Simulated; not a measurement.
Theory: DFT PBE, scalar-relativistic, plane waves, PAW. All cells share a 420 eV cutoff and Γ-centred k meshes spaced at most about 0.3 Å⁻¹ (2π included). Spin is collinear.

All energies are static (0 K, no zero-point motion).

Two forms of CaIrC₄N₄ were relaxed alike.

1. (parallel moments up to 1.3 μB)

```yaml
crystal:
  lattice:
    - [6.56263, 0.00000, 0.00000]
    - [0.00000, 6.56263, 0.00000]
    - [0.00000, 0.00000, 6.56263]
  atoms:
    - { symbol: Ca, position: [0.00000, 0.00000, 0.00000] }
    - { symbol: Ir, position: [0.50000, 0.50000, 0.50000] }
    - { symbol: C, position: [0.21956, 0.21956, 0.21956] }
    - { symbol: C, position: [0.21956, 0.78045, 0.78045] }
    - { symbol: C, position: [0.78045, 0.21956, 0.78045] }
    - { symbol: C, position: [0.78045, 0.78045, 0.21956] }
    - { symbol: N, position: [0.32290, 0.32290, 0.32290] }
    - { symbol: N, position: [0.32290, 0.67710, 0.67710] }
    - { symbol: N, position: [0.67710, 0.32290, 0.67710] }
    - { symbol: N, position: [0.67710, 0.67710, 0.32290] }
```

2. (parallel moments up to 0.8 μB)

```yaml
crystal:
  lattice:
    - [6.34071, 0.00000, 0.00000]
    - [0.00000, 6.34071, 0.00000]
    - [0.00000, 0.00000, 6.34071]
  atoms:
    - { symbol: Ca, position: [0.50000, 0.50000, 0.50000] }
    - { symbol: Ir, position: [0.00000, 0.00000, 0.00000] }
    - { symbol: C, position: [0.17934, 0.17934, 0.17934] }
    - { symbol: C, position: [0.17934, 0.82066, 0.82066] }
    - { symbol: C, position: [0.82066, 0.17934, 0.82066] }
    - { symbol: C, position: [0.82066, 0.82066, 0.17934] }
    - { symbol: N, position: [0.28656, 0.28656, 0.28656] }
    - { symbol: N, position: [0.28656, 0.71344, 0.71344] }
    - { symbol: N, position: [0.71344, 0.28656, 0.71344] }
    - { symbol: N, position: [0.71344, 0.71344, 0.28656] }
```

Question: Which placement of the atoms is lower in energy, and by how much?

Answer: Cell 2 is lower, by 0.37 eV/atom. The two share one framework of sites and differ in which element sits where. Cell 1 has space group P-43m (No. 215), 28.3 Å³/atom and a gap of 1.15 eV on its mesh; cell 2 has space group P-43m (No. 215), 25.5 Å³/atom and a gap of 0.72 eV. The shortest distance is 1.17 Å (C–N) in cell 1 and 1.18 Å (C–N) in cell 2. The denser one is the lower, and pressure would at first widen the difference. Even the lower one lies +0.16 eV/atom against the reference forms of the elements (uncorrected), so neither is stable at this level. In cell 1, Ca is surrounded by 4 C at 2.50 Å; around Ir lie 4 N at 2.01 Å; around C lie 1 N at 1.17 Å and 1 Ca at 2.50 Å; N is surrounded by 1 C at 1.17 Å and 1 Ir at 2.01 Å. In cell 2, Ca is surrounded by 4 N at 2.34 Å; Ir is surrounded by 4 C at 1.97 Å; around C lie 1 N at 1.18 Å and 1 Ir at 1.97 Å; around N lie 1 C at 1.18 Å and 1 Ca at 2.34 Å. Both come from invented guesses. Shaken at random and relaxed again, cell 1 came back. The lowest form computed isn't among them: it has space group P4/mmm (No. 123), 40.2 Å³/atom and lies 131 meV/atom below the best shown.

These runs have no spin–orbit coupling, which can matter for Ir. Kohn–Sham gaps at this level usually fall short of measured ones. Another magnetic order may lie lower.
